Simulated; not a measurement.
**Al5GaSb6: computed properties**

All numbers below come from DFT PBE, scalar-relativistic, plane waves, PAW.

Plane waves to 420 eV, a k mesh through Γ of 12×12×2 on the computed 12-atom cell and Gaussian smearing (0.02 eV); no spin polarisation.

The structure is relaxed at this level of theory with its symmetry kept, and needn't be the ground state of this composition.

Space group P3m1 (No. 156), trigonal, a = 4.401 Å, c = 21.557 Å. Around Al on its first site lie 4 Sb at 2.70 Å; around Al on its second site lie 4 Sb at 2.70 Å; Al on its third site has 4 Sb at 2.69–2.70 Å; Al on its fourth site is surrounded by 4 Sb at 2.69 Å; around Ga lie 4 Sb at 2.69 Å; Sb on its first site is surrounded by 4 Al at 2.70 Å; 6 more sites not described.

| Quantity | Value |
| --- | --- |
| Volume per atom | 30.13 Å³ |
| Formation energy from the elements' standard states (uncorrected) | -0.171 eV/atom |
| Kohn–Sham band gap | 0.59 eV |
| Orbital (Löwdin) character of the top 1 eV of the valence band | Sb 5p 72 %, Al 3p 20 % |
| Orbital (Löwdin) character of the lowest 1 eV of the conduction band | Al 3p 27 %, Sb 5p 23 %, Al 3s 15 %, Sb 5s 14 %, Ga 4s 9 %, unprojected 7 % |

Spin-orbit coupling is left out, which matters for the bands of heavy elements.

The cell was found from a structure generator's guess, not taken from experiment. Kohn–Sham gaps at this level usually fall short of measured ones. Löwdin shares on free-atom orbitals overweight diffuse shells in the empty bands.

Wall-clock times with 12 atoms in the input, where recorded: PBE cell relaxation, 6.3 min; PBE single point, 9 min. They ran on one thread of Intel Xeon Platinum 8488C (Sapphire Rapids). Launch command: `dft run input.yaml --threads 1 --pin off --max-ram 2560MiB --backend cpu --events-out ev --progress --plain --runs-dir out`. This isn't a like-for-like benchmark. The hosts were shared, and the program was a development build.
